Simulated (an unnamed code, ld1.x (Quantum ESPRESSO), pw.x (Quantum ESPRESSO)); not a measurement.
## Equation-of-state test of one TM potential (magnesium)

magnesium (Mg), norm-conserving Troullier–Martins (Kleinman–Bylander form), made with ld1.x (Quantum ESPRESSO) 7.5 (LDA (PW92), scalar-relativistic). Core [Ne], reference 3s2 3p0. Waves: 3p (bound, empty): rc 3.35 bohr; 3s (bound): rc 2.65 bohr. Local part: the s channel. Core correction: Bessel-smoothed model core inside 1.55 bohr.

Atomic tests: cutoffs needed: 6 Ry and 18 Ry (the cutoffs (Ry, on a coarse ladder) from which the occupation-weighted sum of valence levels, in a spherical-Bessel basis at the reference potential, stays within 10 and 1 mRy of its value at 400 Ry); ghost test: no extra level below or beside the all-electron valence levels (p, s, d, f tested) (spherical-Bessel basis up to 400 Ry, 20 bohr box); largest excitation error: +11 meV (all-electron minus pseudo) for 3s0 3p1, out of 5 test configurations.

Crystal test: bcc Mg in pw.x 7.5, no spin, 13³ k-points, Fermi–Dirac smearing 0.01 Ry, cutoffs 50/200 Ry. The reference is all-electron LAPW (unnamed code) with the same functional, mesh and smearing; V0 and B0 come from Birch–Murnaghan fits to the pressures at five volumes. Errors are pseudo minus all-electron; Δ is the rms difference of the E(V) curves that follow from these fits, minima aligned, over ±6 % about the mean V0. Mesh and smearing are coarse, so the numbers serve the comparison and aren't converged zero-temperature values; the lattice is a test structure that the element need not adopt.

All-electron: a0 = 3.513 Å (V0 = 21.67 Å³/atom), B0 = 38.2 GPa.

**Question.** How far does the potential miss the all-electron equation of state?

**Answer.** mean pressure error (GPa): +0.57; a0 (Å): 3.529; a0 error (%): +0.47; B0 error (%): -1.1; Δ (meV/atom): 2.6. The largest radius (3.35 bohr) exceeds half the bond length (2.87 bohr), so the spheres overlap, which is one possible source of error among others.

| V (Å³/atom) | P all-electron (GPa) | P pseudo (GPa) |
| --- | --- | --- |
| 20.498 | 2.38 | 3.05 |
| 21.038 | 1.20 | 1.81 |
| 21.577 | 0.17 | 0.73 |
| 22.116 | -0.75 | -0.23 |
| 22.656 | -1.55 | -1.07 |

**Question.** At the middle volume, how do free energy and pressure move when the wave cutoff is lowered (ecutrho kept at four times it)?

**Answer.**

| cutoff (Ry) | shift of F (meV/atom) | shift of P (GPa) |
| --- | --- | --- |
| 22 | +1.3 | -0.02 |
| 30 | +0.6 | -0.01 |
| 40 | +0.1 | +0.00 |

The run at the middle volume (84 k-points, 5 iterations) took about 3 s on one core of a shared host (AMD EPYC 9R14, 96 threads, 370 GiB, load 30).
